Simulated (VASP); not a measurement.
# CdTe (F-43m) in VASP: a series of runs, part 2 of 2

VASP 6.6.1.

**3. Single point, LDA**

File INCAR:

```
  PREC = Accurate
  ENCUT = 500
  EDIFF = 1E-6
  ISMEAR = -4
  SIGMA = 0.05
  LREAL = F
  LASPH = T
  NELM = 120
  ALGO = Normal
  ISIF = 2
  LWAVE = F
  LCHARG = T
  GGA = CA
  LELF = T
  LVHAR = T
  NBANDS = 46
  GGA_COMPAT = F
```

File KPOINTS:

```
Automatic mesh
0
Gamma
  4 4 4
```

File POSCAR:

```
CdTe
1.0
    6.4100000000      0.0000000000      0.0000000000
    0.0000000000     -6.4100000000      0.0000000000
    0.0000000000      0.0000000000     -6.4100000000
Cd Te
4 4
Direct
    0.0000000000      0.5000000000      0.5000000000
    0.5000000000      0.0000000000      0.5000000000
    0.5000000000      0.5000000000      0.0000000000
    0.0000000000      0.0000000000      0.0000000000
    0.7500000000      0.7500000000      0.7500000000
    0.2500000000      0.2500000000      0.7500000000
    0.2500000000      0.7500000000      0.2500000000
    0.7500000000      0.2500000000      0.2500000000
```

Potentials or basis: VASP PAW LDA potentials, release 64 (Cd, Te).

Command:

```console
> cat potpaw_LDA.64/Cd/POTCAR potpaw_LDA.64/Te/POTCAR > POTCAR
> mpirun -np 1 vasp_std > vasp.out
```

OUTCAR:

```text
PREC = Accurate
   ENCUT = 500
   EDIFF = 1E-6
   ISMEAR = -4
   LREAL = F
   LASPH = T
   NELM = 120
   ISIF = 2
   GGA = CA

 ion  position               nearest neighbor table
   1  0.000  0.500  0.500-   5 2.78   6 2.78   7 2.78   8 2.78
   2  0.500  0.000  0.500-   5 2.78   6 2.78   7 2.78   8 2.78
   3  0.500  0.500  0.000-   5 2.78   6 2.78   7 2.78   8 2.78
   4  0.000  0.000  0.000-   5 2.78   6 2.78   7 2.78   8 2.78
   5  0.750  0.750  0.750-   1 2.78   2 2.78   3 2.78   4 2.78
   6  0.250  0.250  0.750-   1 2.78   2 2.78   3 2.78   4 2.78
   7  0.250  0.750  0.250-   1 2.78   2 2.78   3 2.78   4 2.78
   8  0.750  0.250  0.250-   1 2.78   2 2.78   3 2.78   4 2.78

  LATTYP: Found a simple cubic cell.
 ALAT       =     6.4100000000

  Lattice vectors:

 A1 = (   6.4100000000,   0.0000000000,   0.0000000000)
 A2 = (   0.0000000000,  -6.4100000000,   0.0000000000)
 A3 = (   0.0000000000,   0.0000000000,  -6.4100000000)

Analysis of symmetry for initial positions (statically):
=====================================================================
 Subroutine PRICEL returns following result:

  LATTYP: Found a face centered cubic cell.
 ALAT       =     6.4100000000

  Lattice vectors:

 A1 = (   3.2050000000,   3.2050000000,   0.0000000000)
 A2 = (   3.2050000000,   0.0000000000,  -3.2050000000)
 A3 = (   0.0000000000,   3.2050000000,  -3.2050000000)

   4 primitive cells build up your supercell.

 Routine SETGRP: Setting up the symmetry group for a
 simple cubic supercell.

 Subroutine GETGRP returns: Found 24 space group operations
 (whereof 24 operations were pure point group operations)
 out of a pool of 48 trial point group operations.

The static configuration has the point symmetry T_d .

Analysis of symmetry for dynamics (positions and initial velocities):
=====================================================================
 Subroutine PRICEL returns following result:

  LATTYP: Found a face centered cubic cell.
 ALAT       =     6.4100000000

  Lattice vectors:

 A1 = (   3.2050000000,   3.2050000000,   0.0000000000)
 A2 = (   3.2050000000,   0.0000000000,  -3.2050000000)
 A3 = (   0.0000000000,   3.2050000000,  -3.2050000000)

   4 primitive cells build up your supercell.

 Routine SETGRP: Setting up the symmetry group for a
 simple cubic supercell.

 Subroutine GETGRP returns: Found 24 space group operations
 (whereof 24 operations were pure point group operations)
 out of a pool of 48 trial point group operations.

The dynamic configuration has the point symmetry T_d .

 Subroutine INISYM returns: Found 24 space group operations
 (whereof 24 operations are pure point group operations),
 and found     4 'primitive' translations

----------------------------------------------------------------------------------------

                                     Primitive cell

  volume of cell :      65.8437

  direct lattice vectors                    reciprocal lattice vectors
[... 46 lines left out ...]
  0.000000  0.000000  0.000000      1.000000
  0.250000  0.000000  0.000000      6.000000
  0.500000  0.000000  0.000000      3.000000
  0.250000  0.250000  0.000000     12.000000
  0.500000  0.250000  0.000000     12.000000
  0.500000  0.500000  0.000000      3.000000
  0.250000  0.250000  0.250000      8.000000
  0.500000  0.250000  0.250000     12.000000
  0.500000  0.500000  0.250000      6.000000
  0.500000  0.500000  0.500000      1.000000
   k-points           NKPTS =     10   k-points in BZ     NKDIM =     10   number of bands    NBANDS=     46
   number of dos      NEDOS =    301   number of ions     NIONS =      8
   total plane-waves  NPLWV = 110592
   dimension x,y,z NGX =    48 NGY =   48 NGZ =   48
   dimension x,y,z NGXF=    96 NGYF=   96 NGZF=   96
   ions per type =               4   4
   NGX,Y,Z   is equivalent  to a cutoff of  12.45, 12.45, 12.45 a.u.
   NGXF,Y,Z  is equivalent  to a cutoff of  24.90, 24.90, 24.90 a.u.
 SYSTEM =  unknown system
   PREC   = accura    normal or accurate (medium, high low for compatibility)
   ISTART =      0    job   : 0-new  1-cont  2-samecut
   ICHARG =      2    charge: 1-file 2-atom 10-const
   ISPIN  =      1    spin polarized calculation?
   LNONCOLLINEAR =      F non collinear calculations
   LSORBIT =      F    spin-orbit coupling
   LASPH  =      T    aspherical Exc in radial PAW
   ENCUT  =  500.0 eV  36.75 Ry    6.06 a.u.  11.69 11.69 11.69*2*pi/ulx,y,z
   NELM   =    120;   NELMIN=  2; NELMDL= -5     # of ELM steps
   EDIFF  = 0.1E-05   stopping-criterion for ELM
   LREAL  =      F    real-space projection
   EDIFFG = 0.1E-04   stopping-criterion for IOM
   NSW    =      0    number of steps for IOM
   IBRION =     -1    ionic relax: 0-MD 1-quasi-New 2-CG
   NFREE  =      0    steps in history (QN), initial steepest desc. (CG)
   ISIF   =      2    stress and relaxation
   ISYM   =      2    0-nonsym 1-usesym 2-fastsym
   POTIM  = 0.5000    time-step for ionic-motion
   TEBEG  =    0.0;   TEEND  =   0.0 temperature during run
   PSTRESS=    0.0 pullay stress
   NELECT =      72.0000    total number of electrons
   NUPDOWN=      -1.0000    fix difference up-down
   EMIN   =  10.00;   EMAX   =-10.00  energy-range for DOS
   EFERMI =   0.00;   METHOD = LEGACY
   ISMEAR =    -4;   SIGMA  =   0.05  broadening in eV -4-tet -1-fermi 0-gaus
   EFERMI_NEDOS =   21; number of points for ismear=-14 and -15
   IALGO  =     38    algorithm
   IMIX   =      4    mixing-type and parameters
     AMIX     =   0.40;   BMIX     =  1.00
     AMIX_MAG =   1.60;   BMIX_MAG =  1.00
  volume/ion in A,a.u.               =      32.92       222.17
  Fermi-wavevector in a.u.,A,eV,Ry     =   1.062497  2.007828 15.359610  1.128899
  Thomas-Fermi vector in A             =   2.197950
   LORBIT       =      0    0 simple, 1 ext, 2 COOP (PROOUT), +10 PAW based schemes
   GGA     = CA    functional components
   LHFCALC =     F    Hartree Fock is set to
   AEXX    =    0.0000 exact exchange contribution
   IVDW    =     0    specifies the selected vdW correction
   LEPSILON=     F    determine dielectric tensor
   LRPA    =     F    only Hartree local field effects (RPA)
 non-spin polarized calculation
 Fermi weights with tetrahedron method witout Bloechl corrections
  energy-cutoff  :      500.00
  volume of cell :      263.37
 maximum number of plane-waves:      6728
 NGX is ok and might be reduce to    48

 number of electron      71.9999993 magnetization

 Free energy of the ion-electron system (eV)
  ---------------------------------------------------
  ext. energy  EPLUGINS =         0.00000000
  ---------------------------------------------------
  free energy    TOTEN  =       -24.20142894 eV

  energy without entropy =      -24.20142894  energy(sigma->0) =      -24.20142894

 E-fermi :   2.5067     XC(G=0):  -9.0897

 val. band max:        2.4666611614   @ k =   0.0000   0.0000   0.0000
 cond. band min:       3.1195635516   @ k =   0.0000   0.0000   0.0000
 fundamental gap:      0.6529023902
 Fermi energy:         2.5066628937

 k-point     1 :       0.0000    0.0000    0.0000
  band No.  band energies     occupation
      1      -8.9686      2.00000
      2      -8.3990      2.00000
      3      -8.3990      2.00000
      4      -8.3990      2.00000
      5      -5.9464      2.00000
      6      -5.9464      2.00000
[... 479 lines left out ...]
     45       7.5479      0.00000
     46       7.5479      0.00000

------------------------ aborting loop because EDIFF is reached ----------------------------------------

  FORCE on cell =-STRESS in cart. coord.  units (eV):
  Direction    XX          YY          ZZ          XY          YZ          ZX
  --------------------------------------------------------------------------------------
  -------------------------------------------------------------------------------------
  Total        0.3800941      0.3800941      0.3800941      0.0000000      0.0000000      0.0000000
  in kB        2.3122118      2.3122118      2.3122118      0.0000000      0.0000000      0.0000000
  external PRESSURE =       2.3122118 kB  Pullay stress =       0.0000000 kB

 VOLUME and BASIS-vectors are now :
 -----------------------------------------------------------------------------
  energy-cutoff  :      500.00
  volume of cell :      263.37
      direct lattice vectors                 reciprocal lattice vectors
     6.410000000  0.000000000  0.000000000     0.156006240  0.000000000  0.000000000
     0.000000000 -6.410000000  0.000000000     0.000000000 -0.156006240  0.000000000
     0.000000000  0.000000000 -6.410000000     0.000000000  0.000000000 -0.156006240

 POSITION                                       TOTAL-FORCE (eV/Angst)
 -----------------------------------------------------------------------------------
      0.00000     -3.20500     -3.20500        -0.000000     -0.000000     -0.000000
      3.20500      0.00000     -3.20500         0.000000     -0.000000      0.000000
      3.20500     -3.20500      0.00000        -0.000000     -0.000000      0.000000
      0.00000      0.00000      0.00000         0.000000     -0.000000      0.000000
      4.80750     -4.80750     -4.80750        -0.000000      0.000000      0.000000
      1.60250     -1.60250     -4.80750        -0.000000      0.000000      0.000000
      1.60250     -4.80750     -1.60250        -0.000000      0.000000      0.000000
      4.80750     -1.60250     -1.60250        -0.000000      0.000000     -0.000000
 -----------------------------------------------------------------------------------
    total drift:                                0.000000     -0.000000      0.000000

  FREE ENERGIE OF THE ION-ELECTRON SYSTEM (eV)
  ---------------------------------------------------
  free  energy   TOTEN  =       -24.2014289413 eV

  energy  without entropy=      -24.2014289413  energy(sigma->0) =      -24.20142894
```

Run time: 1.8 min. Hardware: 1 thread of Intel Xeon 8481C, shared host; peak memory 0.3 GiB.

Results:

| Property | Result |
| --- | --- |
| Free energy | -24.2014 eV |
| Pressure | 0.2 GPa |
| Band gap on the k mesh | 0.65 eV |

Caveat: semilocal functionals underestimate gaps, and a narrow one can read as zero; spin-orbit coupling is left out, which moves the levels of the heavy elements.

**4. How close it comes**

Step 3. A measured gap of CdTe is 1.607 eV (0 K; a printed reference work, data compilation); the calculated 0.65 eV misses it by -0.95 eV. Spin-orbit coupling on Cd, Te is left out. The value is that of LDA, without temperature or zero-point motion. Semilocal functionals fall short of measured gaps as a rule.
